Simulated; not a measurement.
# Calculated with an electronic-structure code: VO2, single run

input.yaml:

```yaml
crystal:
  lattice:
    - [4.64856923, 0.0, 0.0]
    - [0.0, 4.64856923, 0.0]
    - [0.0, 0.0, 3.05574478]
  atoms:
    - { symbol: V, position: [0.0, 0.0, 0.0], spin: -0.9 }
    - { symbol: V, position: [0.5, 0.5, 0.5], spin: -0.9 }
    - { symbol: O, position: [0.304, 0.304, 0.0] }
    - { symbol: O, position: [0.696, 0.696, 0.0] }
    - { symbol: O, position: [0.804, 0.196, 0.5] }
    - { symbol: O, position: [0.196, 0.804, 0.5] }
kpoints:
  mp_grid: { grid: [4, 4, 6], shift: [0, 0, 0] }
magnetization:
  spin_polarized: true
scf:
  occupations: { method: gaussian, width: 0.0185 }
  mixing: { algorithm: anderson, beta: 0.7 }
hamiltonian:
  pseudopotentials: { kind: paw }
  xc: revpbe
basis:
  ecutwfc: 420
output:
  forces: true
  stress: true
  eigenvalues: true
```

The command:

```bash
dft run input.yaml --threads 1 --pin off --max-ram 2560MiB --backend cpu --events-out ev --progress --plain --runs-dir out
```

Origin of the cell: a known structure type with other elements, at an estimated volume, so it need not be a known compound.

Output (shortened):

```
Pseudopotentials: kind: paw
Pseudopotential: V, paw, valence charge 13, recommended cutoff 420 eV (normal), V.paw
Pseudopotential: O, paw, valence charge 6, recommended cutoff 420 eV (normal), O.paw
Functional definition: revPBE
  exchange = pbe_x(kappa = kappa, mu = beta*pi^2/3)
  correlation = pbe_c(beta = beta)
Crystal: 6 atoms, lattice volume = 66.032 Å³
Basis set: ecut = 420 eV, 1275 PW (Γ), exchange–correlation on 64×64×48 points (8 copies of the dense FFT grid, shifted against one another)
Bands: 32, of which v1, the nominal top of the filled ones, is band 25 counted from 1 (24 counted from 0)
Symmetry: 16 space group operations
Space group: P42/mnm (ITA 136), of the structure as read, at distance tolerance 4.0e-5 Å
Magnetic group: BNS 136.495 (UNI 1155), of the structure as read, at distance tolerance 4.0e-5 Å
[… 9 lines left out …]
Starting moments: Σ|m| = 1.8 μB on 2 of 6 sites
Functional: x = revpbe(κ = 1.245, μ = 0.219515), c = pbe(β = 0.066725)
SCF iter   1: F=—  HF=-8109.589563 eV  Δρ=3.07e-2  dr2=1.12e0  dr2_m=2.09e-1  M=-2.000 μB ∫|m|=2.374 μB
SCF iter   2: F=—  HF=-8109.159662 eV  Δρ=1.79e-2  dr2=4.64e-1  dr2_m=1.28e-2  M=-2.000 μB ∫|m|=2.606 μB  κ⁻¹=1.0e0(r=1)
SCF iter   3: F=—  HF=-8109.502319 eV  Δρ=7.89e-3  dr2=1.76e-1  dr2_m=2.25e-3  M=-2.000 μB ∫|m|=2.700 μB  defer=24  κ⁻¹=1.4e-1(r=2)
SCF iter   4: F=—  HF=-8109.532962 eV  Δρ=2.95e-3  dr2=2.81e-2  dr2_m=1.73e-4  M=-2.000 μB ∫|m|=2.804 μB  defer=65
SCF iter   5: F=—  HF=-8109.551476 eV  Δρ=1.67e-3  dr2=1.11e-2  dr2_m=7.11e-5  M=-2.000 μB ∫|m|=2.790 μB  defer=76  κ⁻¹=1.0e0(r=1)
SCF iter   6: F=—  HF=-8109.559322 eV  Δρ=6.06e-4  dr2=1.15e-3  dr2_m=5.79e-6  M=-2.000 μB ∫|m|=2.770 μB  defer=76  κ⁻¹=1.6e-2(r=2)
SCF iter   7: F=—  HF=-8109.561109 eV  Δρ=3.64e-4  dr2=2.51e-4  dr2_m=2.56e-6  M=-2.000 μB ∫|m|=2.765 μB  defer=76  κ⁻¹=2.2e-3(r=3)
SCF iter   8: F=—  HF=-8109.561543 eV  Δρ=1.06e-4  dr2=1.80e-5  dr2_m=9.58e-7  M=-2.000 μB ∫|m|=2.765 μB  defer=76  κ⁻¹=4.0e-5(r=4)
SCF iter   9: F=—  HF=-8109.561572 eV  Δρ=5.38e-5  dr2=4.77e-6  dr2_m=9.19e-8  M=-2.000 μB ∫|m|=2.765 μB  defer=76  κ⁻¹=1.1e-5(r=5)
SCF iter  10: F=—  HF=-8109.561577 eV  Δρ=1.72e-5  dr2=4.48e-7  dr2_m=1.94e-8  M=-2.000 μB ∫|m|=2.766 μB  defer=76  κ⁻¹=6.2e-6(r=6)
SCF iter  11: F=—  HF=-8109.561581 eV  Δρ=9.60e-6  dr2=1.69e-7  dr2_m=9.63e-10  M=-2.000 μB ∫|m|=2.766 μB  defer=76  κ⁻¹=7.2e-7(r=7)
SCF iter  12: F=—  HF=-8109.561581 eV  Δρ=5.45e-6  dr2=2.86e-8  dr2_m=2.19e-9  M=-2.000 μB ∫|m|=2.766 μB  defer=76  κ⁻¹=1.1e-7(r=7)
SCF iter  13: F=-8109.561581 eV  HF=-8109.561581 eV  Δρ=2.52e-6  dr2=1.22e-8  dr2_m=1.40e-10  M=-2.000 μB ∫|m|=2.766 μB
SCF 1 converged in 13 iterations: F = -8109.561581 eV  dr2 = 1.22e-8
this state was not tested for a lower state beside it, because the mixer in use, unlike msr1, does not test its closes by its own steps (another_mixer; see scf.mixing.algorithm and scf.lower_state_search)
SCF converged after 13 iterations
Magnetization: -2.0000 μB (24.0000 up, 26.0000 down)
Absolute magnetization: 2.7658 μB (∫|ρ↑−ρ↓|, with the PAW one-centre terms)
Spin contamination: 0.0742 ħ² per cell (⟨S²⟩ above its minimum at these occupations)
Per-site moments (μB) at R_I (Å): [(-0.926573, 0.824388), (-0.926573, 0.824388), (0.088601, 0.824388), (0.088601, 0.824388), (0.088601, 0.824388), (0.088601, 0.824388)]
Free energy (F): -8109.561581 eV
Harris-Foulkes:  -8109.561581 eV  (|F-HF|=9.08e-9)
Internal energy: -8109.560749 eV  (E = F + TS)
E sigma→0 (E₀):  -8109.561165 eV
Entropy (-TS):   -0.000833 eV (-0.139 meV/atom)
Fermi energy:    9.177176 eV
--- Per-component energies (eV) ---
  E_band       = -515.018005
  E_kinetic    = 1356.755953
  E_local      = -3743.609459  (includes V_loc(G=0)·N_el)
  E_nonlocal   = 87.284581
  E_hartree    = 1504.438988
  E_xc         = -553.233011
  E_vxc        = -701.968638  (∫ρ·V_xc dr)
  E_paw        = -2859.437515  (= ΣΔE_a)
  E_vpaw       = -522.365764  (= ΣTr[D̂ρ^β])
  E_aug_tail   = 0.010228  (compensation charges beyond the density's cutoff)
  E_ewald      = -3901.633952
  E_core_change = -0.136561  (= ΣΔE_core)
  E_smearing   = -0.000833  (= −TS)
  Σ components = -8109.561581   (vs F -8109.561581, Δ=0.00e0)
--- Forces (eV/Å), atoms counted from 1 ---
  atom   1  V      0.000000    -0.000000     0.000000
  atom   2  V      0.000000     0.000000     0.000000
  atom   3  O      0.060176     0.060176     0.000000
  atom   4  O     -0.060176    -0.060176     0.000000
  atom   5  O      0.060176    -0.060176     0.000000
  atom   6  O     -0.060176     0.060176     0.000000
  max |Σ_I F_I| component: 2.08e-17 eV/Å
--- Stress (GPa, compression-positive) ---
      -11.072150       0.000000       0.000000
        0.000000     -11.072150       0.000000
        0.000000       0.000000     -26.894244
  P = ⅓ Tr σ = -16.3462 GPa (-163.462 kbar)
```

Caveats: forces of this functional can be a tenth off on datasets made under PBE; one start, so the magnetic state may not be the lowest; the k mesh is coarse if the cell is a metal.

It ran for 6.1 s on 1 thread of Intel(R) Xeon(R) Platinum 8488C (Sapphire Rapids), with other jobs on the host, peak memory 0.46 GiB, from the program's own first density.
